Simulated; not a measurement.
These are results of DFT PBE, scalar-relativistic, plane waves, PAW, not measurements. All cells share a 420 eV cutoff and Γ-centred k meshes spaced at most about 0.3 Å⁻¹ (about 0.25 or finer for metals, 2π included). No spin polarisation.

These are static total energies at zero pressure.

Question: Order these relaxed structures of Sc3B2N by energy, lowest first, with the energy over the lowest of them.
1. Space group I4/mmm (No. 139), tetragonal, a = 5.053 Å, c = 7.468 Å. Around Sc on a site of symmetry -4m2 lie 4 B at 2.57 Å; around Sc on a site of symmetry 4/mmm lie 2 B at 2.35 Å; B is surrounded by 1 N at 1.38 Å, 1 Sc at 2.35 Å and 4 Sc at 2.57 Å; N has 2 B at 1.38 Å.
2. Space group P4mm (No. 99), tetragonal, a = 3.297 Å, c = 7.679 Å. Sc on its first site is surrounded by 1 B at 2.28 Å, 4 B at 2.77 Å and 1 Sc at 2.91 Å; around Sc on its second site lie 4 N at 2.33 Å, 1 B at 2.49 Å, 4 B at 2.73 Å and 1 Sc at 2.91 Å; B on its first site has 5 Sc at 2.28–2.35 Å and 1 Sc at 2.49 Å; N is surrounded by 1 B at 1.44 Å, 1 Sc at 2.20 Å and 4 Sc at 2.33 Å; 2 more sites not described.
3. Space group P-6m2 (No. 187), hexagonal, a = 6.483 Å, c = 2.823 Å. Sc is surrounded by 2 B at 2.32 Å and 2 Sc at 2.82 Å; B on its first site is surrounded by 2 N at 1.41 Å; around B on its second site lie 6 Sc at 2.32 Å and 2 B at 2.82 Å; around N lie 2 B at 1.41 Å.

Answer: 2 (0 meV/atom), 1 (588 meV/atom), 3 (882 meV/atom). Counting B or Sc atoms around N (for each partner element, those within 1.25 times its shortest distance or 1.15 times the sum of covalent radii, where it is the nearest in units of that sum or under 1.3): cell 2 has N 6; cell 1 has N 2; cell 3 has N 2. All come from invented guesses.

Cells relaxed within their symmetry can be saddle points. Some candidate types were left out of the draw beforehand, so a known form may be missing.
